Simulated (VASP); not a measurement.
Crystal: CeO.

```
Ce O
1.0
     0.00000    2.42596    2.42596
     2.42596    0.00000    2.42596
     2.42596    2.42596    0.00000
Ce O
1 1
Direct
  0.50000 0.50000 0.50000
  0.00000 0.00000 0.00000
```

The cell comes from a database or a generator and needn't be the stable form of this composition.

Base run:

| Quantity | Value |
| --- | --- |
| Program | VASP 6.6.1 |
| Functional | PBE |
| Potentials or basis | VASP PAW PBE potentials, release 64 (Ce, O) |
| Cutoff | 520 eV |
| k mesh | 7 × 7 × 7 |
| Occupations | gaussian, width 0.05 eV |
| Spin | collinear spin, ferromagnetic start |
| Starting moments | [1.0, 0.0] μB |
| Fixed moment | 3 μB |
| Hubbard terms | Ce f U = 6 eV |

Its results: pressure 35.6 GPa; net moment 3.00 μB per cell.

Task: The run is repeated on the same cell with these changes: fixed moment from 3 μB to none. What comes out?

Result: Pressure 20.1 GPa; net moment 0.00 μB per cell.

Caveats: the magnetic or orbital state may not be the lowest; the moment is held away from its start (some runs); the pressure on the cell as given is tens of GPa (some runs); the total moment is fixed, so each spin has its own Fermi level (some runs).

Time and hardware: of two timed runs behind this (PBE+U single point; inputs of 2 atoms), the shorter took 19 s of wall time and the longer 64 s, on one MPI rank of Intel Xeon 6975P-C (Granite Rapids). Launch command: `mpirun -np 1 vasp_std > vasp.out`. The hosts were shared with other jobs, which can slow a run.
